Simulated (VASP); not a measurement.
# BaS in VASP: relaxation of the atoms with PBE+D3(BJ)

Aim: the relaxation of the atoms of BaS with PBE+D3(BJ).

Everything below comes from runs of VASP 6.6.1. Logs are shortened: lines on timing, memory, paths and dates and some standing lists are left out, and cuts for length are marked.

## Step 1: The structure

The cell holds a slab with vacuum, 12 atoms: a = 4.518 Å, b = 4.518 Å, c = 29.972 Å, α = 90.00°, β = 90.00°, γ = 90.00°.

The cell was built by a generator and needn't be a form met in nature.

## Step 2: Relaxation of the atoms, PBE+D3(BJ)

Input file INCAR:

```
  PREC = Accurate
  ENCUT = 520
  EDIFF = 1E-6
  ISMEAR = 0
  SIGMA = 0.03
  LREAL = False
  LASPH = True
  NELM = 120
  ALGO = Fast
  ISIF = 2
  LWAVE = False
  LCHARG = False
  LDIPOL = True
  IDIPOL = 3
  DIPOL = 0.5 0.5 0.500
  GGA = PE
  IVDW = 12
  IBRION = 2
  NSW = 90
  EDIFFG = -0.01
  KPAR = 4
```

Input file KPOINTS:

```
Automatic mesh
0
Gamma
  6 6 1
```

Input file POSCAR:

```
BaS
1.0
    4.5175920900      0.0000000000      0.0000000000
    0.0000000000      4.5175920900      0.0000000000
    0.0000000000      0.0000000000     29.9721000000
Ba S
6 6
Direct
    0.0000000000      0.0000000000      0.2335505400
    0.5000000000      0.5000000000      0.3401303200
    0.0000000000      0.0000000000      0.4467101100
    0.5000000000      0.5000000000      0.5532898900
    0.0000000000      0.0000000000      0.6598696800
    0.5000000000      0.5000000000      0.7664494600
    0.5000000000      0.5000000000      0.2335505400
    0.0000000000      0.0000000000      0.3401303200
    0.5000000000      0.5000000000      0.4467101100
    0.0000000000      0.0000000000      0.5532898900
    0.5000000000      0.5000000000      0.6598696800
    0.0000000000      0.0000000000      0.7664494600
```

Potentials or basis: VASP PAW PBE potentials, release 64 (Ba_sv, S).

On the command line:

```sh
$ cat potpaw_PBE.64/Ba_sv/POTCAR potpaw_PBE.64/S/POTCAR > POTCAR
$ mpirun -np 4 vasp_std > vasp.out
```

OUTCAR:

```text
PREC = Accurate
   ENCUT = 520
   EDIFF = 1E-6
   ISMEAR = 0
   LREAL = False
   LASPH = True
   NELM = 120
   ISIF = 2
   GGA = PE
   IVDW = 12
   IBRION = 2
   NSW = 90
   EDIFFG = -0.01
 IVDW          = 12

 ion  position               nearest neighbor table
   1  0.000  0.000  0.234-   8 3.19   7 3.19   7 3.19   7 3.19   7 3.19   2 4.52   2 4.52   2 4.52
                             2 4.52
   2  0.500  0.500  0.340-   7 3.19   8 3.19   8 3.19   8 3.19   8 3.19   9 3.19   1 4.52   1 4.52
                             1 4.52   1 4.52   3 4.52   3 4.52   3 4.52   3 4.52
   3  0.000  0.000  0.447-  10 3.19   9 3.19   9 3.19   9 3.19   9 3.19   8 3.19   4 4.52   4 4.52
                             4 4.52   4 4.52   2 4.52   2 4.52   2 4.52   2 4.52
   4  0.500  0.500  0.553-   9 3.19  10 3.19  10 3.19  10 3.19  10 3.19  11 3.19   3 4.52   3 4.52
                             3 4.52   3 4.52   5 4.52   5 4.52   5 4.52   5 4.52
   5  0.000  0.000  0.660-  12 3.19  11 3.19  11 3.19  11 3.19  11 3.19  10 3.19   6 4.52   6 4.52
                             6 4.52   6 4.52   4 4.52   4 4.52   4 4.52   4 4.52
   6  0.500  0.500  0.766-  11 3.19  12 3.19  12 3.19  12 3.19  12 3.19   5 4.52   5 4.52   5 4.52
                             5 4.52
   7  0.500  0.500  0.234-   2 3.19   1 3.19   1 3.19   1 3.19   1 3.19
   8  0.000  0.000  0.340-   1 3.19   2 3.19   2 3.19   2 3.19   2 3.19   3 3.19
   9  0.500  0.500  0.447-   4 3.19   3 3.19   3 3.19   3 3.19   3 3.19   2 3.19
  10  0.000  0.000  0.553-   3 3.19   4 3.19   4 3.19   4 3.19   4 3.19   5 3.19
  11  0.500  0.500  0.660-   6 3.19   5 3.19   5 3.19   5 3.19   5 3.19   4 3.19
  12  0.000  0.000  0.766-   5 3.19   6 3.19   6 3.19   6 3.19   6 3.19

  LATTYP: Found a simple tetragonal cell.
 ALAT       =     4.5175920900
 C/A-ratio  =     6.6345299449

  Lattice vectors:

 A1 = (   4.5175920900,   0.0000000000,   0.0000000000)
 A2 = (   0.0000000000,   4.5175920900,   0.0000000000)
 A3 = (   0.0000000000,   0.0000000000,  29.9721000000)

Analysis of symmetry for initial positions (statically):
=====================================================================
 Subroutine PRICEL returns:
 Original cell was already a primitive cell.

 Routine SETGRP: Setting up the symmetry group for a
 simple tetragonal supercell.

 Subroutine GETGRP returns: Found 16 space group operations
 (whereof  8 operations were pure point group operations)
 out of a pool of 16 trial point group operations.

The static configuration has the point symmetry C_4v.
 The point group associated with its full space group is D_4h.

Analysis of symmetry for dynamics (positions and initial velocities):
[... 124 lines left out ...]
   ISYM   =      2    0-nonsym 1-usesym 2-fastsym
   POTIM  = 0.5000    time-step for ionic-motion
   TEBEG  =    0.0;   TEEND  =   0.0 temperature during run
   PSTRESS=    0.0 pullay stress
   NELECT =      96.0000    total number of electrons
   NUPDOWN=      -1.0000    fix difference up-down
   EMIN   =  10.00;   EMAX   =-10.00  energy-range for DOS
   EFERMI =   0.00;   METHOD = LEGACY
   ISMEAR =     0;   SIGMA  =   0.03  broadening in eV -4-tet -1-fermi 0-gaus
   EFERMI_NEDOS =   21; number of points for ismear=-14 and -15
   IALGO  =     68    algorithm
   IMIX   =      4    mixing-type and parameters
     AMIX     =   0.40;   BMIX     =  1.00
     AMIX_MAG =   1.60;   BMIX_MAG =  1.00
  volume/ion in A,a.u.               =      50.97       343.99
  Fermi-wavevector in a.u.,A,eV,Ry     =   0.883056  1.668734 10.609655  0.779788
  Thomas-Fermi vector in A             =   2.003771
   LORBIT       =      0    0 simple, 1 ext, 2 COOP (PROOUT), +10 PAW based schemes
   GGA     = PE    functional components
   LHFCALC =     F    Hartree Fock is set to
   AEXX    =    0.0000 exact exchange contribution
   IVDW    =    12    specifies the selected vdW correction
   LEPSILON=     F    determine dielectric tensor
   LRPA    =     F    only Hartree local field effects (RPA)
 conjugate gradient relaxation of ions
 non-spin polarized calculation
 RMM-DIIS sequential band-by-band and
 Gauss-broadening in eV      SIGMA  =   0.03
  energy-cutoff  :      520.00
  volume of cell :      611.69
 maximum number of plane-waves:     16530
 NGX is ok and might be reduce to    36
   NGX = 17   NGY = 17   NGZ =111

 dipolmoment           0.000000      0.000000     -0.000000 electrons x Angstroem

--------------------------------------- Ionic step        1  -------------------------------------------

 number of electron      95.9999998 magnetization

 Free energy of the ion-electron system (eV)
  ---------------------------------------------------
  ext. energy  EPLUGINS =         0.00000000
  ---------------------------------------------------
  free energy    TOTEN  =       -60.35065255 eV

  energy without entropy =      -60.35065255  energy(sigma->0) =      -60.35065255

------------------------ aborting loop because EDIFF is reached ----------------------------------------

 Edisp (eV)   -2.88723

 E8    (eV) :    -1.4403
[... 341 lines left out ...]
--------------------------------------- Ionic step        8  -------------------------------------------

 number of electron      95.9999990 magnetization

 dipolmoment           0.000000      0.000000      0.000000 electrons x Angstroem

 Free energy of the ion-electron system (eV)
  ---------------------------------------------------
  ext. energy  EPLUGINS =         0.00000000
  ---------------------------------------------------
  free energy    TOTEN  =       -60.35611218 eV

  energy without entropy =      -60.35611218  energy(sigma->0) =      -60.35611218

 E-fermi :  -0.2608     XC(G=0):  -5.9007

 val. band max:       -0.4658847752   @ k =   0.0000   0.0000   0.0000
 cond. band min:       1.5193296606   @ k =   0.0000   0.0000   0.0000
 fundamental gap:      1.9852144358
 Fermi energy:        -0.2607908951

 k-point     1 :       0.0000    0.0000    0.0000
  band No.  band energies     occupation
      1     -26.9634      2.00000
      2     -26.9634      2.00000
      3     -26.7537      2.00000
      4     -26.7262      2.00000
      5     -26.6285      2.00000
      6     -26.6280      2.00000
[... 589 lines left out ...]
     56       3.9329      0.00000
     57       4.6702      0.00000

------------------------ aborting loop because EDIFF is reached ----------------------------------------

 vacuum level on the upper side and lower side of the slab       (xc-potential included)        -0.006        -0.006

 Edisp (eV)   -2.89322

 E8    (eV) :    -1.4434

  FORCE on cell =-STRESS in cart. coord.  units (eV):
  Direction    XX          YY          ZZ          XY          YZ          ZX
  --------------------------------------------------------------------------------------
  -------------------------------------------------------------------------------------
  Total      -1.60832    -1.60832    -0.44023     0.00000     0.00000    -0.00000
  in kB      -4.21261    -4.21261    -1.15308     0.00000     0.00000    -0.00000
  external pressure =       -3.19 kB  Pullay stress =        0.00 kB
[... 27 lines left out ...]
  FREE ENERGIE OF THE ION-ELECTRON SYSTEM (eV)
  ---------------------------------------------------
  free  energy   TOTEN  =       -63.2493330963 eV

  energy  without entropy=      -63.2493330963  energy(sigma->0) =      -63.24933310

 reached required accuracy - stopping structural energy minimisation

 vacuum level on the upper side and lower side of the slab         3.701         3.701
```

OSZICAR:

```text
N       E                     dE             d eps       ncg     rms          rms(c)
DAV:   1     0.864231072655E+03    0.86423E+03   -0.38515E+04  1148   0.137E+03
DAV:   2     0.395388420652E+02   -0.82469E+03   -0.80341E+03  1676   0.285E+02
DAV:   3    -0.597957314580E+02   -0.99335E+02   -0.98489E+02  1424   0.105E+02
[... 90 lines left out ...]
RMM:   3    -0.603561149681E+02   -0.25990E-04   -0.42457E-04  1427   0.669E-02    0.435E-02
RMM:   4    -0.603561102972E+02    0.46709E-05   -0.68209E-05  1597   0.244E-02    0.142E-02
RMM:   5    -0.603561113625E+02   -0.10653E-05   -0.34817E-05  1515   0.150E-02    0.726E-03
RMM:   6    -0.603561116867E+02   -0.32413E-06   -0.12156E-05  1294   0.869E-03    0.155E-03
RMM:   7    -0.603561121817E+02   -0.49507E-06   -0.45110E-06   833   0.464E-03
   8 F= -.63249333E+02 E0= -.63249333E+02  d E =-.310989E-03
```

Run time: 10 min. Hardware: 4 MPI ranks of AMD EPYC 9R14 (Zen 4), shared host; peak memory 0.83 GiB.

Results:

| Item | Value |
| --- | --- |
| Free energy | -63.2493 eV |
| Energy gained by relaxing | 1.0 meV/atom |
| Ionic steps | 8 |
| Largest force after relaxing | 0.009 eV/Å |
| Band gap on the k mesh | 1.99 eV, direct |
| Dispersion energy per atom | -0.241 eV |

Forces on the atoms (eV/Å):
```
Ba   0.000  0.000  0.007
Ba   0.000  0.000  0.004
Ba   0.000  0.000  0.006
Ba   0.000  0.000 -0.006
Ba   0.000  0.000 -0.004
Ba   0.000  0.000 -0.007
S    0.000  0.000  0.003
S    0.000  0.000  0.009
S    0.000  0.000  0.008
S    0.000  0.000 -0.008
S    0.000  0.000 -0.009
S    0.000  0.000 -0.003
```

The path:
```
step  energy change (eV)  largest force (eV/Å)  pressure (GPa)
   1              0.0000                0.1373           -0.41
   2             -0.0040                0.1060           -0.40
   3             -0.0101                0.0591           -0.35
   4             -0.0102                0.0598           -0.34
   5             -0.0109                0.0360           -0.33
   6             -0.0111                0.0329           -0.33
   7             -0.0114                0.0207           -0.32
   8             -0.0114                0.0089           -0.32
```

Final structure:
```
CELL_PARAMETERS angstrom
4.51759 0.00000 0.00000
0.00000 4.51759 0.00000
0.00000 0.00000 29.97210
ATOMIC_POSITIONS crystal
Ba 0.00000 0.00000 0.23457
Ba 0.50000 0.50000 0.33958
Ba 0.00000 0.00000 0.44646
Ba 0.50000 0.50000 0.55354
Ba 0.00000 0.00000 0.66042
Ba 0.50000 0.50000 0.76543
S 0.50000 0.50000 0.23448
S 0.00000 0.00000 0.33907
S 0.50000 0.50000 0.44678
S 0.00000 0.00000 0.55322
S 0.50000 0.50000 0.66093
S 0.00000 0.00000 0.76552
```

Levels at points of the mesh, in eV from the valence-band top:
| k point | band 45 | band 46 | band 47 | band 48 | band 49 | band 50 | band 51 | band 52 |
| --- | --- | --- | --- | --- | --- | --- | --- | --- |
| (0.00, 0.00, 0.00) | 0.00 | 0.00 | 0.00 | 0.00 | 1.99 | 2.18 | 2.47 | 2.85 |
| (0.50, 0.00, 0.00) | -0.92 | -0.92 | -0.56 | -0.56 | 4.12 | 4.12 | 4.47 | 4.47 |
| (0.50, 0.50, 0.00) | -0.26 | -0.26 | -0.21 | -0.21 | 2.12 | 2.12 | 2.67 | 2.67 |

Caveat: spin-orbit coupling is left out, which moves the levels of the heavy elements.
